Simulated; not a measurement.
Trial structures of AlGa₂N₂: starts and ends

The calculation used an electronic-structure code, DFT PBE, scalar-relativistic, plane waves, PAW. All cells share a 420 eV cutoff and Γ-centred k meshes spaced at most about 0.3 Å⁻¹ (about 0.25 or finer for metals, 2π included). No spin polarisation in the final relaxations.

Each guess was relaxed in cell and atoms at zero pressure, within the symmetry of its start. Temperature and zero-point effects are left out. Coordination counts N atoms around Al and Ga (those within 1.25 times the shortest such distance or 1.15 times the sum of covalent radii, 1.27 where that leaves under three; the shortest distance is added where it exceeds 1.18 times the sum of covalent radii).

| guess | made from | start group | V start (Å³/atom) | end group | V end (Å³/atom) | coordination at the end | gap on mesh (eV) | E over the lowest end (meV/atom) |
| --- | --- | --- | --- | --- | --- | --- | --- | --- |
| 1 | KCu2Se2 type | Fmmm | 13.6 | I4/mmm | 15.9 | Al 2, Ga 4 | 0 | 327 |
| 2 | random cell | R-3m | 15.3 | R-3m | 13.2 | Al 2, Ga 3 | 0 | 0 |
| 3 | CaZn2N2 type | P-3m1 | 12.2 | P-3m1 | 15.9 | Al 6 from 3.6 Å, Ga 3 | 0 | 86 |
| 4 | random cell | P4/mmm | 15.7 | P4/mmm | 16.6 | Al 8 from 4.1 Å, Ga 4 | 0 | 959 |
| 5 | LaMg2Si2 type | P4/mmm | 16.6 | P4/mmm | 13.4 | Al 8 from 3.1 Å, Ga 4 | 0 | 1084 |
| 6 | Dy2SbO2 type | I4/mmm | 14.3 | ? | ? | ? | ? | ? |

Guess 6 as it starts:

Space group I4/mmm (No. 139). a = 3.457 Å, b = 3.457 Å, c = 11.969 Å, α = 90.00°, β = 90.00°, γ = 90.00°
```json
{"atom": "Al", "site": "2a", "symmetry": "4/mmm", "x": "0.0000", "y": "0.0000", "z": "0.0000"}
{"atom": "Ga", "site": "4e", "symmetry": "4mm", "x": "0.0000", "y": "0.0000", "z": "0.3340"}
{"atom": "N", "site": "4d", "symmetry": "-4m2", "x": "0.0000", "y": "0.5000", "z": "0.2500"}
```

Question: Fill in the missing row: what does this guess relax into, and where does it rank?

Answer: It ends in space group I4/mmm (No. 139), with a = 3.913 Å, c = 8.336 Å, 12.8 Å³/atom and no gap. It lies 0.55 eV/atom over the lowest end, above guess 1 and below guess 4. Counting N atoms around Al and Ga, this end has Al 8 from 2.9 Å, Ga 4 and the lowest (guess 2) has Al 2, Ga 3.

```cif
data_structure
_symmetry_space_group_name_H-M 'I4/mmm'
_symmetry_Int_Tables_number 139
_cell_length_a 3.9127
_cell_length_b 3.9127
_cell_length_c 8.3356
_cell_angle_alpha 90.000
_cell_angle_beta 90.000
_cell_angle_gamma 90.000
_cell_volume 127.61
loop_
_atom_site_label
_atom_site_type_symbol
_atom_site_symmetry_multiplicity
_atom_site_Wyckoff_symbol
_atom_site_fract_x
_atom_site_fract_y
_atom_site_fract_z
_atom_site_occupancy
Al1 Al 2 a 0.00000 0.00000 0.00000 1
Ga1 Ga 4 e 0.00000 0.00000 0.34213 1
N1 N 4 d 0.00000 0.50000 0.25000 1
```

The zero of energy is the elements' standard structures at the same level (N₂ as a molecule); no fitted shifts are applied.

Question: Is the lowest end bound against the elements?

Answer: Too close to call: its formation energy is +0.03 eV/atom. The formation energy is too near zero to say whether this cell lies below the elements.

No dispersion correction is applied, so the spacing and binding between layers, chains or molecules are poorly described (R-3m, P-3m1), and this can change margins and order among such cells. In R-3m, P-3m1, I4/mmm at 15.9 Å³/atom, I4/mmm at 12.8 Å³/atom, P4/mmm at 16.6 Å³/atom and others an odd number of electrons in the primitive cell allows no gap without spin; a larger cell or a magnetic state could open one. A magnetic state wasn't ruled out in cells without spin, among them R-3m, P4/mmm at 13.4 Å³/atom. Cells relaxed within their symmetry can be saddle points. A lower structure may well exist outside this small set. Some structure types and database cells were kept out of the candidates from the start, so a known form may be missing.

Cost: 6 of the runs behind this (PBE cell relaxation; inputs of 5 atoms) took 98 s to 5.8 min of wall time each (median 3.8 min), on one thread of Intel Xeon at 2.5 GHz (Skylake/Cascade Lake). Launch command: `dft run input.yaml --threads 1 --pin off --max-ram 2560MiB --backend cpu --events-out ev --progress --plain --runs-dir out`. The hosts were shared, so the times are rough. The program was a development build.
